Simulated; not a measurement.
Elements on the sites of an ideal wurtzite lattice, at a guessed lattice constant:

```
Be O Zn
1.0
     4.55199    2.62809    0.00000
     0.00000    5.25618    4.91615
     4.55199   -2.62809    4.91615
Be O Zn
1 12 11
Cartesian
  4.5520 4.3802 4.9161
  4.5520 4.3802 1.8583
  7.5867 4.3802 6.7744
  6.0693 1.7520 1.8583
  6.0693 1.7520 6.7744
  4.5520 4.3802 6.7744
  3.0347 1.7521 1.8583
  6.0693 3.5041 4.3164
  4.5520 6.1322 4.3164
  7.5866 0.8760 4.3164
  3.0346 3.5041 4.3164
  6.0693 3.5041 9.2325
  4.5520 0.8760 4.3164
  4.5520 -0.8760 4.9161
  3.0347 1.7521 4.9161
  1.5174 4.3801 4.9161
  6.0693 1.7520 4.9161
  3.0347 7.0083 4.9161
  1.5173 0.8760 2.4581
  4.5520 0.8760 7.3742
  3.0346 3.5041 7.3742
  3.0346 3.5041 2.4581
  6.0693 3.5041 7.3742
  4.5520 0.8760 2.4581
```

Cell and atoms were relaxed without symmetry on coarser meshes and computed once more. Method: DFT PBE, scalar-relativistic, plane waves, PAW.

Plane waves to 420 eV, a k mesh through Γ of 5×3×3 on the computed 24-atom cell and Gaussian smearing (0.02 eV); no spin polarisation.

The relaxation ran on 2×2×2 (shifted) k points with a smearing of 0.1 eV, from sites shaken by 0.02 Å.

Problem. What does the relaxation give?

Solution. A volume of 11.77 Å³/atom and a gap on the mesh of 1.00 eV. It lies 1.51 eV/atom below the elements' standard states (static lattices, no corrections for gases). The atoms leave their sites by 0.12 Å (root mean square) and 0.28 Å at most, and the cell stretches by up to 0.1 % at fixed volume.

```yaml
crystal:
  lattice:
    - [4.83217, 2.78981, -0.00158]
    - [-0.00782, 5.59020, 5.22470]
    - [4.83745, -2.80190, 5.22473]
  atoms:
    - { symbol: Be, position: [0.66843, 0.66804, 0.33624] }
    - { symbol: O, position: [0.98003, 0.35260, 0.02081] }
    - { symbol: O, position: [0.98052, 0.68755, 0.69369] }
    - { symbol: O, position: [0.98052, 0.02549, 0.35575] }
    - { symbol: O, position: [0.47308, 0.52107, 0.86069] }
    - { symbol: O, position: [0.50424, 0.83007, 0.49827] }
    - { symbol: O, position: [0.47308, 0.19249, 0.18927] }
    - { symbol: O, position: [0.86828, 0.47192, 0.42850] }
    - { symbol: O, position: [0.86828, 0.76031, 0.14011] }
    - { symbol: O, position: [0.89098, 0.10231, 0.77050] }
    - { symbol: O, position: [0.43245, 0.61410, 0.28230] }
    - { symbol: O, position: [0.39249, 0.93102, 0.93668] }
    - { symbol: O, position: [0.39249, 0.26848, 0.59922] }
    - { symbol: Zn, position: [0.16614, 0.16465, 0.83286] }
    - { symbol: Zn, position: [0.17046, 0.50503, 0.49420] }
    - { symbol: Zn, position: [0.17047, 0.82599, 0.17324] }
    - { symbol: Zn, position: [0.66414, 0.33739, 0.66086] }
    - { symbol: Zn, position: [0.66414, 0.99267, 0.00559] }
    - { symbol: Zn, position: [0.07253, 0.26098, 0.25507] }
    - { symbol: Zn, position: [0.07251, 0.58689, 0.92918] }
    - { symbol: Zn, position: [0.09798, 0.91091, 0.57911] }
    - { symbol: Zn, position: [0.58289, 0.42209, 0.09027] }
    - { symbol: Zn, position: [0.58762, 0.74485, 0.74013] }
    - { symbol: Zn, position: [0.58764, 0.07195, 0.41303] }
```

The gap is read on a mesh, which can miss the band edges, so it can be too wide.

Cost: 2 runs of about 5.8 core-minutes in all (earlier runs that led there not counted), on Arm Neoverse V2 (shared hosts).